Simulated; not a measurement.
The cell of W2Se is invented: random cell by space group and Wyckoff sites (P6_3mc, No. 186). Its size is a rough estimate.

Space group P6_3mc (No. 186). a = 3.983 Å, b = 3.983 Å, c = 9.486 Å, α = 90.00°, β = 90.00°, γ = 120.00°
```json
{"atom": "W", "site": "2a", "symmetry": "3m.", "x": "0.0000", "y": "0.0000", "z": "0.6408"}
{"atom": "W", "site": "2b", "symmetry": "3m.", "x": "0.3333", "y": "0.6667", "z": "0.6748"}
{"atom": "Se", "site": "2a", "symmetry": "3m.", "x": "0.0000", "y": "0.0000", "z": "0.3783"}
```

These are results of an electronic-structure code, DFT PBE, scalar-relativistic, plane waves, PAW, not measurements. Cutoff 420 eV, Gaussian smearing, Γ-centred meshes. Cell and atoms relax first on a coarse mesh, the cell is then made exact in the group found at 0.06 to 0.08 Å, and last on a converged mesh; the steps can't lower the symmetry of their start. No spin polarisation.

A guess keeps its type if space group and coordination stay and the shape of the cell changes little (axis ratios within about 15 %, angles within 6°); the volume may change.

Question: Does it keep its structure type, or change into something else?

Answer: It doesn't keep its type. The symmetry stays P6_3mc (No. 186). The volume per atom shrinks by 14.9 %, from 21.7 to 18.5 Å³. The shortest distance goes from 2.25 Å (W–Se) to 2.58 Å (W–W). The ratio c/a of the conventional cell changes by a factor of 1.67. Counting neighbours within 15 % of an atom's shortest distance, the start has Se 2, W 3/5 and the end Se 4, W 4/6. In detail, at the end around W on its first site lie 3 W at 2.58 Å, 1 Se at 2.64 Å and 6 W at 3.18 Å; W on its second site is surrounded by 3 W at 2.58 Å, 3 Se at 2.62 Å and 6 W at 3.18 Å; Se is surrounded by 4 W at 2.62–2.64 Å.

```
CELL_PARAMETERS angstrom
3.18070 0.00000 0.00000
-1.59035 2.75457 0.00000
0.00000 0.00000 12.66228
ATOMIC_POSITIONS crystal
W 0.00000 0.00000 0.58642
W 0.00000 0.00000 0.08642
W 0.33333 0.66667 0.72983
W 0.66667 0.33333 0.22983
Se 0.00000 0.00000 0.37759
Se 0.00000 0.00000 0.87759
```

The last run used a 12×12×4 mesh (in the run's order of axes) for its 6-atom cell and Gaussian smearing of 0.10 eV. Spin–orbit coupling, which can matter for W, is left out. A later test with randomly moved atoms came back to the same energy, though modes that don't fit the test's cell weren't probed.

In counts of neighbours, a slash parts the counts of unlike sites.

Wall-clock times with 6 atoms in the input, where recorded: PBE single point, 20 s; PBE cell relaxation (2 runs), 2.5 to 2.6 min each. They ran on one thread of Intel Xeon at 2.7 GHz. Launch command: `dft run input.yaml --threads 1 --pin off --max-ram 2560MiB --backend cpu --events-out ev --progress --plain --runs-dir out`. The times give a sense of scale, and aren't a controlled comparison. The hosts were shared, and the program was a development build.
